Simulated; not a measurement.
**ThSb (rocksalt): zero-pressure volume and bulk modulus with PBE + D3(BJ)**

What volume and stiffness does PBE + D3(BJ) give for ThSb (rocksalt)?

Program: an electronic-structure code. Level of theory: DFT PBE + D3(BJ), scalar-relativistic, plane waves, PAW. These are calculated values, not measurements.

2 further runs of the same task are left out: 1 for a known fault of the program, 1 that didn't finish.

### 1 The structure to begin with

Symmetry: Fm-3m, No. 225, cubic system. Conventional cell: a = 6.318 Å, b = 6.318 Å, c = 6.318 Å, α = 90.00°, β = 90.00°, γ = 90.00°. Around Th (site symmetry m-3m) lie 6 Sb at 3.16 Å. Sb (site symmetry m-3m) is surrounded by 6 Th at 3.16 Å.

As a file:

```
Th Sb
1.0
     0.00000    3.15900    3.15900
     3.15900    0.00000    3.15900
     3.15900    3.15900    0.00000
Th Sb
1 1
Direct
  0.50000 0.50000 0.50000
  0.00000 0.00000 0.00000
```

An earlier run on this cell at PBE gave 2.12 GPa at 31.525 Å³/atom (6×6×6 mesh), no gap.

### 2 At the given cell

Contents of input.yaml:

```yaml
crystal:
  lattice:
    - [0.0, 3.158998374, 3.158998374]
    - [3.158998374, 0.0, 3.158998374]
    - [3.158998374, 3.158998374, 0.0]
  atoms:
    - { symbol: Th, position: [0.5, 0.5, 0.5] }
    - { symbol: Sb, position: [0.0, 0.0, 0.0] }
basis:
  ecutwfc: 420
  ecutrho_ratio: 4
kpoints:
  mp_grid: { grid: [6, 6, 6] }
hamiltonian:
  xc: pbe
  dispersion: d3bj
scf:
  occupations: { method: gaussian, width: 0.05 }
output:
  forces: true
  stress: true
  eigenvalues: true
```

Launch:

```bash
> dft run input.yaml --threads 4 --pin off --max-ram 6144MiB --backend cpu --events-out ev --progress --plain --runs-dir out
```

Log, shortened:

```text
Warning: RAYON_NUM_THREADS=4 ignored (pool sized by the plan → 4); use --threads N
[...]
Pseudopotentials: kind: paw
Pseudopotential: Th, paw, valence charge 12, recommended cutoff 420 eV (normal), Th.paw
Pseudopotential: Sb, paw, valence charge 15, recommended cutoff 420 eV (normal), Sb.paw
Functional definition: PBE
[...]
Crystal: 2 atoms, lattice volume = 63.049 Å³
Basis set: ecut = 420 eV, 1243 PW (Γ), exchange–correlation on 60×60×60 points (8 copies of the dense FFT grid, shifted against one another)
Bands: 18, of which v1, the nominal top of the filled ones, is band 14 counted from 1 (13 counted from 0)
Symmetry: 48 space group operations
Space group: Fm-3m (ITA 225), of the structure as read, at distance tolerance 4.0e-5 Å
k-points: 16 of 216
[...]
SCF iter   1: F=—  HF=-19720.962968 eV  |F-HF|=—  |Δ(HF+E_count)|=         —  Δρ=1.19e-3  dr2=9.31e-4  ethr=1.77e-3  ⟨swp⟩=5.7  Hψ=1286  notcnv=0
[...]
SCF iter   7: F=-19720.961647 eV  HF=-19720.961647 eV  |F-HF|=3.89e-8  |Δ(HF+E_count)|=   1.08e-7  Δρ=8.95e-6  dr2=3.42e-8  ethr=3.70e-10  ⟨swp⟩=5.2  Hψ=1067  notcnv=0
[...]
SCF converged after 7 iterations
Free energy (F): -19720.961647 eV
[...]
E sigma→0 (E₀):  -19720.961186 eV
Entropy (-TS):   -0.000923 eV (-0.461 meV/atom)
Fermi energy:    13.019502 eV
[...]
--- Forces (eV/Å), atoms counted from 1 ---
  atom   1  Th     0.00000000     0.00000000     0.00000000
  atom   2  Sb    -0.00000000    -0.00000000    -0.00000000
[...]
--- Stress (GPa, compression-positive) ---
       -0.484394      -0.000000      -0.000000
        0.000000      -0.484394       0.000000
       -0.000000      -0.000000      -0.484394
  P = ⅓ Tr σ = -0.4844 GPa (-4.844 kbar)
--- Band table (eV; the first three rows and the last of 16) ---
  k-point 0: bands = ["-27.1759", "-15.6073", "-15.6073", "-15.5615", "-15.5615", "-15.5615", "-4.9918", "-4.9918", "-4.9918", "2.5555", "11.8260", "11.8260", "11.8260", "13.0019", "13.0019", "13.0019", "13.9216", "13.9216"]
[...]
```

Wall time 0.53 s (4 threads of Arm Neoverse V2, shared host); peak memory 0.35 GiB.

In short: volume 31.525 Å³/atom, pressure -0.48 GPa, no gap.

### 3 Stepping to 31.398 Å³/atom

Changes to input.yaml since step 2:

```diff
@@ -2,5 +2,5 @@
   lattice:
-    - [0.0, 3.158998374, 3.158998374]
-    - [3.158998374, 0.0, 3.158998374]
-    - [3.158998374, 3.158998374, 0.0]
+    - [0.0, 3.1547807477, 3.1547807477]
+    - [3.1547807477, 0.0, 3.1547807477]
+    - [3.1547807477, 3.1547807477, 0.0]
   atoms:
```

Launch:

```bash
> dft run input.yaml --threads 4 --pin off --max-ram 6144MiB --backend cpu --events-out ev --progress --plain --runs-dir out
```

Log, shortened:

```text
Warning: RAYON_NUM_THREADS=4 ignored (pool sized by the plan → 4); use --threads N
[...]
[... 4 set-up lines as earlier in the session ...]
[...]
Crystal: 2 atoms, lattice volume = 62.797 Å³
Basis set: ecut = 420 eV, 1243 PW (Γ), exchange–correlation on 60×60×60 points (8 copies of the dense FFT grid, shifted against one another)
Bands: 18, of which v1, the nominal top of the filled ones, is band 14 counted from 1 (13 counted from 0)
[... 2 set-up lines as earlier in the session ...]
k-points: 16 of 216
[...]
SCF iter   1: F=—  HF=-19720.963444 eV  |F-HF|=—  |Δ(HF+E_count)|=         —  Δρ=1.19e-3  dr2=9.54e-4  ethr=1.77e-3  ⟨swp⟩=5.5  Hψ=1285  notcnv=0
[...]
SCF iter   7: F=-19720.962129 eV  HF=-19720.962129 eV  |F-HF|=4.22e-8  |Δ(HF+E_count)|=   1.16e-7  Δρ=9.36e-6  dr2=3.72e-8  ethr=3.70e-10  ⟨swp⟩=5.3  Hψ=1088  notcnv=0
[...]
SCF converged after 7 iterations
Free energy (F): -19720.962129 eV
[...]
E sigma→0 (E₀):  -19720.961666 eV
Entropy (-TS):   -0.000925 eV (-0.463 meV/atom)
Fermi energy:    13.077468 eV
[...]
--- Forces (eV/Å), atoms counted from 1 ---
  atom   1  Th     0.00000000    -0.00000000    -0.00000000
  atom   2  Sb    -0.00000000    -0.00000000    -0.00000000
[...]
--- Stress (GPa, compression-positive) ---
       -0.145346      -0.000000       0.000000
       -0.000000      -0.145346       0.000000
       -0.000000      -0.000000      -0.145346
  P = ⅓ Tr σ = -0.1453 GPa (-1.453 kbar)
--- Band table (eV; the first three rows and the last of 16) ---
  k-point 0: bands = ["-27.1025", "-15.5485", "-15.5485", "-15.5021", "-15.5021", "-15.5021", "-4.9206", "-4.9206", "-4.9206", "2.6019", "11.8855", "11.8855", "11.8855", "13.0596", "13.0596", "13.0596", "13.9853", "13.9867"]
[...]
```

Run time: 0.54 s. Hardware: 4 threads of Arm Neoverse V2, shared host; peak memory 0.35 GiB.

In short: volume 31.398 Å³/atom, pressure -0.15 GPa, no gap.

### 4 Stepping to 31.345 Å³/atom

Changes to input.yaml since step 3:

```diff
@@ -2,5 +2,5 @@
   lattice:
-    - [0.0, 3.1547807477, 3.1547807477]
-    - [3.1547807477, 0.0, 3.1547807477]
-    - [3.1547807477, 3.1547807477, 0.0]
+    - [0.0, 3.1529974356, 3.1529974356]
+    - [3.1529974356, 0.0, 3.1529974356]
+    - [3.1529974356, 3.1529974356, 0.0]
   atoms:
```

Launch:

```bash
> dft run input.yaml --threads 4 --pin off --max-ram 6144MiB --backend cpu --events-out ev --progress --plain --runs-dir out
```

Log, shortened:

```text
Warning: RAYON_NUM_THREADS=4 ignored (pool sized by the plan → 4); use --threads N
[...]
[... 4 set-up lines as earlier in the session ...]
[...]
Crystal: 2 atoms, lattice volume = 62.690 Å³
Basis set: ecut = 420 eV, 1243 PW (Γ), exchange–correlation on 60×60×60 points (8 copies of the dense FFT grid, shifted against one another)
Bands: 18, of which v1, the nominal top of the filled ones, is band 14 counted from 1 (13 counted from 0)
[... 2 set-up lines as earlier in the session ...]
k-points: 16 of 216
[...]
SCF iter   1: F=—  HF=-19720.963542 eV  |F-HF|=—  |Δ(HF+E_count)|=         —  Δρ=1.20e-3  dr2=9.61e-4  ethr=1.77e-3  ⟨swp⟩=5.4  Hψ=1280  notcnv=0
[...]
SCF iter   7: F=-19720.962186 eV  HF=-19720.962186 eV  |F-HF|=4.06e-8  |Δ(HF+E_count)|=   1.10e-7  Δρ=9.19e-6  dr2=3.59e-8  ethr=3.70e-10  ⟨swp⟩=5.3  Hψ=1084  notcnv=0
[...]
SCF converged after 7 iterations
Free energy (F): -19720.962186 eV
[...]
E sigma→0 (E₀):  -19720.961723 eV
Entropy (-TS):   -0.000926 eV (-0.463 meV/atom)
Fermi energy:    13.102055 eV
[...]
--- Forces (eV/Å), atoms counted from 1 ---
  atom   1  Th     0.00000000     0.00000000     0.00000000
  atom   2  Sb    -0.00000000     0.00000000     0.00000000
[...]
--- Stress (GPa, compression-positive) ---
       -0.000580       0.000000       0.000000
        0.000000      -0.000580      -0.000000
        0.000000       0.000000      -0.000580
  P = ⅓ Tr σ = -0.0006 GPa (-0.006 kbar)
--- Band table (eV; the first three rows and the last of 16) ---
  k-point 0: bands = ["-27.0714", "-15.5236", "-15.5236", "-15.4770", "-15.4770", "-15.4770", "-4.8904", "-4.8904", "-4.8904", "2.6216", "11.9108", "11.9108", "11.9108", "13.0841", "13.0841", "13.0841", "14.0123", "14.0144"]
[...]
```

It took 0.53 s on 4 threads of Arm Neoverse V2, shared host; peak memory 0.35 GiB.

In short: volume 31.345 Å³/atom, pressure 0.00 GPa, metallic.

### 5 Volume × 0.98 of the new zero

Changes to input.yaml since step 4:

```diff
@@ -2,5 +2,5 @@
   lattice:
-    - [0.0, 3.1529974356, 3.1529974356]
-    - [3.1529974356, 0.0, 3.1529974356]
-    - [3.1529974356, 3.1529974356, 0.0]
+    - [0.0, 3.1318357414, 3.1318357414]
+    - [3.1318357414, 0.0, 3.1318357414]
+    - [3.1318357414, 3.1318357414, 0.0]
   atoms:
```

Launch:

```bash
> dft run input.yaml --threads 4 --pin off --max-ram 6144MiB --backend cpu --events-out ev --progress --plain --runs-dir out
```

Log, shortened:

```text
Warning: RAYON_NUM_THREADS=4 ignored (pool sized by the plan → 4); use --threads N
[...]
[... 4 set-up lines as earlier in the session ...]
[...]
Crystal: 2 atoms, lattice volume = 61.437 Å³
Basis set: ecut = 420 eV, 1243 PW (Γ), exchange–correlation on 60×60×60 points (8 copies of the dense FFT grid, shifted against one another)
Bands: 18, of which v1, the nominal top of the filled ones, is band 14 counted from 1 (13 counted from 0)
[... 1 set-up line as earlier in the session ...]
Space group: Fm-3m (ITA 225), of the structure as read, at distance tolerance 3.9e-5 Å
k-points: 16 of 216
[...]
SCF iter   1: F=—  HF=-19720.956371 eV  |F-HF|=—  |Δ(HF+E_count)|=         —  Δρ=1.23e-3  dr2=1.05e-3  ethr=1.77e-3  ⟨swp⟩=5.6  Hψ=1289  notcnv=0
[...]
SCF iter   8: F=-19720.955211 eV  HF=-19720.955211 eV  |F-HF|=8.54e-9  |Δ(HF+E_count)|=   6.46e-8  Δρ=4.57e-6  dr2=7.47e-9  ethr=3.70e-10  ⟨swp⟩=5.6  Hψ=973  notcnv=0
[...]
SCF converged after 8 iterations
Free energy (F): -19720.955211 eV
[...]
E sigma→0 (E₀):  -19720.954742 eV
Entropy (-TS):   -0.000939 eV (-0.469 meV/atom)
Fermi energy:    13.397456 eV
[...]
--- Forces (eV/Å), atoms counted from 1 ---
  atom   1  Th     0.00000000    -0.00000000    -0.00000000
  atom   2  Sb    -0.00000000     0.00000000     0.00000000
[...]
--- Stress (GPa, compression-positive) ---
        1.813277       0.000000       0.000000
        0.000000       1.813277      -0.000000
        0.000000       0.000000       1.813277
  P = ⅓ Tr σ = 1.8133 GPa (18.133 kbar)
--- Band table (eV; the first three rows and the last of 16) ---
  k-point 0: bands = ["-26.6976", "-15.2246", "-15.2246", "-15.1754", "-15.1754", "-15.1754", "-4.5280", "-4.5280", "-4.5280", "2.8589", "12.2146", "12.2146", "12.2146", "13.3783", "13.3783", "13.3783", "14.3358", "14.3468"]
[...]
```

It took 0.5 s on 4 threads of Arm Neoverse V2, shared host; peak memory 0.35 GiB.

Read off: volume 30.718 Å³/atom, pressure 1.81 GPa, a metal on this mesh.

### 6 Volume × 1.02 of the new zero

Changes to input.yaml since step 5:

```diff
@@ -2,5 +2,5 @@
   lattice:
-    - [0.0, 3.1318357414, 3.1318357414]
-    - [3.1318357414, 0.0, 3.1318357414]
-    - [3.1318357414, 3.1318357414, 0.0]
+    - [0.0, 3.1738788219, 3.1738788219]
+    - [3.1738788219, 0.0, 3.1738788219]
+    - [3.1738788219, 3.1738788219, 0.0]
   atoms:
```

Launch:

```bash
> dft run input.yaml --threads 4 --pin off --max-ram 6144MiB --backend cpu --events-out ev --progress --plain --runs-dir out
```

Log, shortened:

```text
Warning: RAYON_NUM_THREADS=4 ignored (pool sized by the plan → 4); use --threads N
[...]
[... 4 set-up lines as earlier in the session ...]
[...]
Crystal: 2 atoms, lattice volume = 63.944 Å³
Basis set: ecut = 420 eV, 1243 PW (Γ), exchange–correlation on 64×64×64 points (8 copies of the dense FFT grid, shifted against one another)
Bands: 18, of which v1, the nominal top of the filled ones, is band 14 counted from 1 (13 counted from 0)
[... 2 set-up lines as earlier in the session ...]
k-points: 16 of 216
[...]
SCF iter   1: F=—  HF=-19720.957045 eV  |F-HF|=—  |Δ(HF+E_count)|=         —  Δρ=1.18e-3  dr2=8.61e-4  ethr=1.77e-3  ⟨swp⟩=5.7  Hψ=1282  notcnv=0
[...]
the search or the solves at the SCF's close seem to have found levels that the self-consistency loop had missed (the run counts 1). By its estimate they hold under 1e-12 electrons; where the run keeps them, the occupations were computed again with them
[...]
SCF converged after 6 iterations
Free energy (F): -19720.955679 eV
[...]
E sigma→0 (E₀):  -19720.955221 eV
Entropy (-TS):   -0.000915 eV (-0.458 meV/atom)
Fermi energy:    12.817048 eV
[...]
--- Forces (eV/Å), atoms counted from 1 ---
  atom   1  Th     0.00000000    -0.00000000     0.00000000
  atom   2  Sb    -0.00000000     0.00000000     0.00000000
[...]
--- Stress (GPa, compression-positive) ---
       -1.627349      -0.000000       0.000000
       -0.000000      -1.627349      -0.000000
       -0.000000      -0.000000      -1.627349
  P = ⅓ Tr σ = -1.6273 GPa (-16.273 kbar)
--- Band table (eV; the first three rows and the last of 16) ---
  k-point 0: bands = ["-27.4323", "-15.8126", "-15.8126", "-15.7685", "-15.7685", "-15.7685", "-5.2405", "-5.2405", "-5.2405", "2.3938", "11.6183", "11.6183", "11.6183", "12.8004", "12.8004", "12.8004", "13.6943", "13.6943"]
[...]
```

Run time: 0.58 s. Hardware: 4 threads of Arm Neoverse V2, shared host; peak memory 0.35 GiB.

Read off: volume 31.972 Å³/atom, pressure -1.63 GPa, no gap.

### 7 Volume × 0.96 of the new zero

Changes to input.yaml since step 6:

```diff
@@ -2,5 +2,5 @@
   lattice:
-    - [0.0, 3.1738788219, 3.1738788219]
-    - [3.1738788219, 0.0, 3.1738788219]
-    - [3.1738788219, 3.1738788219, 0.0]
+    - [0.0, 3.1103841384, 3.1103841384]
+    - [3.1103841384, 0.0, 3.1103841384]
+    - [3.1103841384, 3.1103841384, 0.0]
   atoms:
```

Launch:

```bash
> dft run input.yaml --threads 4 --pin off --max-ram 6144MiB --backend cpu --events-out ev --progress --plain --runs-dir out
```

Log, shortened:

```text
Warning: RAYON_NUM_THREADS=4 ignored (pool sized by the plan → 4); use --threads N
[...]
[... 4 set-up lines as earlier in the session ...]
[...]
Crystal: 2 atoms, lattice volume = 60.183 Å³
Basis set: ecut = 420 eV, 1243 PW (Γ), exchange–correlation on 60×60×60 points (8 copies of the dense FFT grid, shifted against one another)
Bands: 18, of which v1, the nominal top of the filled ones, is band 14 counted from 1 (13 counted from 0)
[... 2 set-up lines as earlier in the session ...]
k-points: 16 of 216
[...]
SCF iter   1: F=—  HF=-19720.934647 eV  |F-HF|=—  |Δ(HF+E_count)|=         —  Δρ=1.28e-3  dr2=1.12e-3  ethr=1.77e-3  ⟨swp⟩=5.7  Hψ=1288  notcnv=0
[...]
SCF iter   8: F=-19720.933255 eV  HF=-19720.933255 eV  |F-HF|=1.22e-8  |Δ(HF+E_count)|=   8.75e-8  Δρ=5.51e-6  dr2=1.07e-8  ethr=3.70e-10  ⟨swp⟩=5.9  Hψ=987  notcnv=0
[...]
SCF converged after 8 iterations
Free energy (F): -19720.933255 eV
[...]
E sigma→0 (E₀):  -19720.932777 eV
Entropy (-TS):   -0.000957 eV (-0.478 meV/atom)
Fermi energy:    13.703932 eV
[...]
--- Forces (eV/Å), atoms counted from 1 ---
  atom   1  Th     0.00000000    -0.00000000    -0.00000000
  atom   2  Sb    -0.00000000     0.00000000     0.00000000
[...]
--- Stress (GPa, compression-positive) ---
        3.833510      -0.000000      -0.000000
       -0.000000       3.833510      -0.000000
       -0.000000       0.000000       3.833510
  P = ⅓ Tr σ = 3.8335 GPa (38.335 kbar)
--- Band table (eV; the first three rows and the last of 16) ---
  k-point 0: bands = ["-26.3103", "-14.9147", "-14.9147", "-14.8626", "-14.8626", "-14.8626", "-4.1526", "-4.1526", "-4.1526", "3.1064", "12.5304", "12.5304", "12.5304", "13.6836", "13.6836", "13.6836", "14.6696", "14.6925"]
[...]
```

Run time: 0.53 s. Hardware: 4 threads of Arm Neoverse V2, shared host; peak memory 0.35 GiB.

This gives: volume 30.091 Å³/atom, pressure 3.83 GPa, metallic.

### 8 Volume × 1.04 of the new zero

Changes to input.yaml since step 7:

```diff
@@ -2,5 +2,5 @@
   lattice:
-    - [0.0, 3.1103841384, 3.1103841384]
-    - [3.1103841384, 0.0, 3.1103841384]
-    - [3.1103841384, 3.1103841384, 0.0]
+    - [0.0, 3.1944890021, 3.1944890021]
+    - [3.1944890021, 0.0, 3.1944890021]
+    - [3.1944890021, 3.1944890021, 0.0]
   atoms:
```

Launch:

```bash
> dft run input.yaml --threads 4 --pin off --max-ram 6144MiB --backend cpu --events-out ev --progress --plain --runs-dir out
```

Log, shortened:

```text
Warning: RAYON_NUM_THREADS=4 ignored (pool sized by the plan → 4); use --threads N
[...]
[... 4 set-up lines as earlier in the session ...]
[...]
Crystal: 2 atoms, lattice volume = 65.198 Å³
Basis set: ecut = 420 eV, 1243 PW (Γ), exchange–correlation on 64×64×64 points (8 copies of the dense FFT grid, shifted against one another)
Bands: 18, of which v1, the nominal top of the filled ones, is band 14 counted from 1 (13 counted from 0)
[... 2 set-up lines as earlier in the session ...]
k-points: 16 of 216
[...]
SCF iter   1: F=—  HF=-19720.938572 eV  |F-HF|=—  |Δ(HF+E_count)|=         —  Δρ=1.18e-3  dr2=8.08e-4  ethr=1.77e-3  ⟨swp⟩=5.7  Hψ=1290  notcnv=0
[...]
SCF iter   6: F=-19720.937134 eV  HF=-19720.937134 eV  |F-HF|=1.57e-8  |Δ(HF+E_count)|=   6.41e-7  Δρ=7.48e-6  dr2=2.40e-8  ethr=3.70e-10  ⟨swp⟩=4.8  Hψ=1382  notcnv=0
[...]
SCF converged after 6 iterations
Free energy (F): -19720.937134 eV
[...]
E sigma→0 (E₀):  -19720.936681 eV
Entropy (-TS):   -0.000906 eV (-0.453 meV/atom)
Fermi energy:    12.541882 eV
[...]
--- Forces (eV/Å), atoms counted from 1 ---
  atom   1  Th     0.00000000     0.00000000    -0.00000000
  atom   2  Sb    -0.00000000     0.00000000    -0.00000000
[...]
--- Stress (GPa, compression-positive) ---
       -3.088685      -0.000000      -0.000000
        0.000000      -3.088685      -0.000000
       -0.000000       0.000000      -3.088685
  P = ⅓ Tr σ = -3.0887 GPa (-30.887 kbar)
--- Band table (eV; the first three rows and the last of 16) ---
  k-point 0: bands = ["-27.7808", "-16.0924", "-16.0924", "-16.0507", "-16.0507", "-16.0507", "-5.5787", "-5.5787", "-5.5787", "2.1749", "11.3366", "11.3366", "11.3366", "12.5266", "12.5266", "12.5266", "13.3860", "13.3860"]
[...]
```

Run time: 0.51 s. Hardware: 4 threads of Arm Neoverse V2, shared host; peak memory 0.35 GiB.

In short: volume 32.599 Å³/atom, pressure -3.09 GPa, no gap.

### 9 Energy and pressure against volume

Energies have the smearing extrapolated to zero and count from the lowest point.

```csv
volume (Å³/atom),energy (meV/atom),pressure (GPa)
30.091,14.47,3.83
30.718,3.49,1.81
31.345,0.00,0.00
31.972,3.25,-1.63
32.599,12.52,-3.09
```

volume (Å³/atom), energy (meV/atom) and a bar:
```
    30.09       14.5 ##############################
    30.72        3.5 #######
    31.35        0.0 
    31.97        3.3 #######
    32.60       12.5 ##########################
```

### 10 Results

| quantity | value |
| --- | --- |
| V0 | 31.345 Å³/atom |
| B0 | 86 GPa |
| gap on the mesh | none (metal) |
| dispersion energy | -501 meV/atom |
| time in all | 3.7 s |

What this shows: PBE + D3(BJ) puts the minimum at 31.34 Å³/atom, -0.6 % from the cell given, which stood at 2.1 GPa under PBE, with a bulk modulus of 86 GPa. Spin–orbit coupling is left out, though the cell holds Th; in elements this heavy it can shift levels and gaps by tenths of an eV.
